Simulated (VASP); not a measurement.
Here is a VASP 6.6.1 calculation.

The input INCAR:

```
SYSTEM = MgSe
PREC = Accurate
ENCUT = 520
EDIFF = 1E-7
ISMEAR = 0
SIGMA = 0.03
LREAL = .FALSE.
LASPH = .TRUE.
NELM = 100
ALGO = Normal
ISIF = 2
LWAVE = .FALSE.
LCHARG = .TRUE.
LDIPOL = .TRUE.
IDIPOL = 3
DIPOL = 0.5 0.5 0.500
GGA = PE
LVHAR = .TRUE.
LVACPOTAV = .TRUE.
KPAR = 2
```

Contents of KPOINTS:

```
regular mesh
0
G
  7 7 1
  0 0 0
```

The input POSCAR:

```
MgSe                                    
1.0
    3.8921703300      0.0000000000      0.0000000000
    0.0000000000      3.8921703300      0.0000000000
    0.0000000000      0.0000000000     22.2565400000
  Mg              Se            
     4     4
Direct
     0.0000000000000000    0.0000000000000000    0.3227356427718488
     0.5000000000000000    0.5000000000000000    0.4322357626480139
     0.0000000000000000    0.0000000000000000    0.5677642373519861
     0.5000000000000000    0.5000000000000000    0.6772643572281513
     0.5000000000000000    0.5000000000000000    0.3092422210468517
     0.0000000000000000    0.0000000000000000    0.4408594616226451
     0.5000000000000000    0.5000000000000000    0.5591405383773551
     0.0000000000000000    0.0000000000000000    0.6907577789531485
```

Potentials or basis: VASP PAW PBE potentials, release 64 (Mg, Se).

Launch:

```sh
$ cat potpaw_PBE.64/Mg/POTCAR potpaw_PBE.64/Se/POTCAR > POTCAR
$ mpirun -np 2 vasp_std > vasp.out
```

(1) Estimate the ionisation potential of the upper face.

(2) Estimate the band gap on the k mesh.

Answers

(1) 5.41 eV.

(2) 2.18 eV, indirect (least direct gap 2.25 eV).

Run time: the VASP run behind this needed 48 s of wall time on 2 MPI ranks of Intel Xeon Platinum 8559C (Emerald Rapids). The host was shared with other jobs.
